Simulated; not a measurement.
# Bulk modulus against equilibrium volume per atom in crystals of space group P4/mmm

Results calculated with an electronic-structure code, not measured. Energy against volume at fixed shape and fractional coordinates by the named method, from the given cell, third-order Birch-Murnaghan fit where the minimum lies in the range, no spin or spin-orbit, a sheet repeats along a, b.

Settings of every row: method r2SCAN; periodic directions 3; potentials PAW; wave cutoff 500 eV.

Limits: cells from prototypes or lists of computed structures, which needn't be the stable phases (all rows); cells and atoms come from relaxations with r2SCAN.

Each row is one crystal in space group P4/mmm (No. 123) with 4 atoms in the cell and the same ratio of atoms; x is the equilibrium volume per atom, y the bulk modulus.

| row | formula | k mesh | smearing width (eV) | equilibrium volume per atom (Å³) | bulk modulus (GPa) |
| --- | --- | --- | --- | --- | --- |
| 1 | Mg₂SO | 6x6x4 | 0 | 13.832 | 102.8 |
| 2 | Cd₂SO | 6x6x4 | 0.02 | 16.769 | 102.5 |
| 3 | Cd₂SeO | 6x6x4 | 0.02 | 18.316 | 90.3 |
| 4 | Ca₂SeO | 6x6x4 | 0 | 20.701 | 66.5 |
| 5 | Sr₂SeO | 6x6x4 | 0 | 24.959 | 56.0 |
| 6 | Ba₂SO | 6x6x4 | 0 | 28.000 | 52.6 |
| 7 | BaCaS₂ | 6x6x4 | 0 | 28.729 | ? |
| 8 | Sr₂TeO | 6x6x4 | 0 | 29.279 | 44.8 |
| 9 | Ba₂SeO | 6x6x4 | 0 | 30.189 | 47.1 |
| 10 | Ba₂SeS | 4x4x4 | 0 | 34.981 | 41.3 |

Question: what bulk modulus should BaCaS₂ (row 7) have?

Worked estimate. Within a structure type the bulk modulus often falls roughly as a power of the volume, so take logarithms of both. The shown rows have ln x = 2.627, 2.820, 2.908, 3.030, 3.217, 3.332, 3.377, 3.407, 3.555 and ln y = 4.633, 4.630, 4.503, 4.197, 4.025, 3.963, 3.802, 3.852, 3.721. The means are 3.141 and 4.147; the sums about them are S_xx = 0.774 and S_xy = -0.874, so the exponent is -1.13, and the standard deviation about the line is 8.6 %. Row 7 has ln x = 3.358, so ln y = 4.147 − 1.13 × (3.358 − 3.141) = 3.902 and y = 49.5 GPa.

The calculation gave 50.5 GPa. The line lies 1.0 GPa too low, within two standard deviations. The line sums up these rows, a set chosen because a line describes it; it is no law, within this structure type or beyond it.

Timing: 49 timed runs behind this (r2SCAN single point; inputs of 4 atoms) took 2.4 to 10 s of wall time each (median 5.6 s), on 2 threads of Arm Neoverse V1 or Arm Neoverse V2. Launch command: `dft run input.yaml --threads 2 --pin off --max-ram 2764MiB --backend cpu --events-out ev --progress --plain --runs-dir out`. The hosts were shared, and the program was a development build.
